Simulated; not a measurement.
Method: DFT PBE, scalar-relativistic, plane waves, PAW, and for the lanthanide a 4f-in-core norm-conserving potential. Cutoff 690 eV, Γ-centred meshes of about 0.25 Å⁻¹ or finer for metals and 0.3 Å⁻¹ for insulators (2π included), Gaussian smearing. No spin polarisation.

All energies are static (0 K, no zero-point motion).

Two forms of HoAu4 were relaxed alike.

A.

```
Ho Au
1.0
    -1.96350    1.96350    6.83327
     1.96350   -1.96350    6.83327
     1.96350    1.96350   -6.83327
Ho Au
1 4
Cartesian
  0.0000 0.0000 0.0000
  0.0000 0.0000 5.4851
  0.0000 0.0000 8.1815
  0.0000 1.9635 3.4166
  1.9635 0.0000 3.4166
```

B.

```
Ho Au
1.0
    -2.42732    2.73830    4.21344
     2.42732   -2.73830    4.21344
     2.42732    2.73830   -4.21344
Ho Au
1 4
Direct
  0.00000 0.00000 0.00000
  0.58298 0.33418 0.24880
  0.08539 0.33418 0.75120
  0.91461 0.66582 0.24880
  0.41702 0.66582 0.75120
```

Question: Which would you expect to be lower, and how large is the difference?

Answer: B is lower, by 15 meV/atom. A has space group I4/mmm (No. 139), 21.1 Å³/atom and no gap on its mesh; B has space group Immm (No. 71), 22.4 Å³/atom and no gap. Counting all near atoms (those within 1.25 times the shortest distance at each site; a plus sign parts nearer from farther groups; a slash parts the counts of unlike sites), A has Ho 8, Au 8/9 and B has Ho 12, Au 5+3. The lower one is the more open, so pressure narrows the difference. In A, Ho is surrounded by 8 Au at 3.09 Å, 4 Ho at 3.93 Å and 8 Au at 3.94 Å; Au on a site of symmetry 4mm is surrounded by 5 Au at 2.70–2.85 Å and 4 Ho at 3.09 Å; around Au on a site of symmetry -4m2 lie 8 Au at 2.78–2.85 Å. In B, Ho has 12 Au at 3.12–3.13 Å; Au is surrounded by 5 Au at 2.73–2.81 Å and 3 Ho at 3.12–3.13 Å. Both come from trial cells of a structure search, whose lowest cell (I4/m, 19.3 Å³/atom) lies 149 meV/atom below the lower of the two. The part of the Crystallography Open Database at hand lists HoAu4 in space group No. 87, which no cell shown has.

The k mesh leaves some 4 meV/atom of noise in the energy of each metallic cell. Spin–orbit coupling, which can matter for Au, is left out. Cells relaxed within their symmetry can be saddle points. Some candidate types were left out of the draw beforehand, so a known form may be missing.

The lanthanide is trivalent by construction, without f bands, f moments or other valences.

Time and hardware: 3 of the runs behind this (PBE cell relaxation; inputs of 5 atoms) needed 3.7 to 8.3 min of wall time each, on one thread of Arm Neoverse V1. Launch command: `dft run input.yaml --threads 1 --pin off --max-ram 2816MiB --backend cpu --events-out ev --progress --plain --runs-dir out`. The hosts were shared, so the times are rough. The program was a development build.
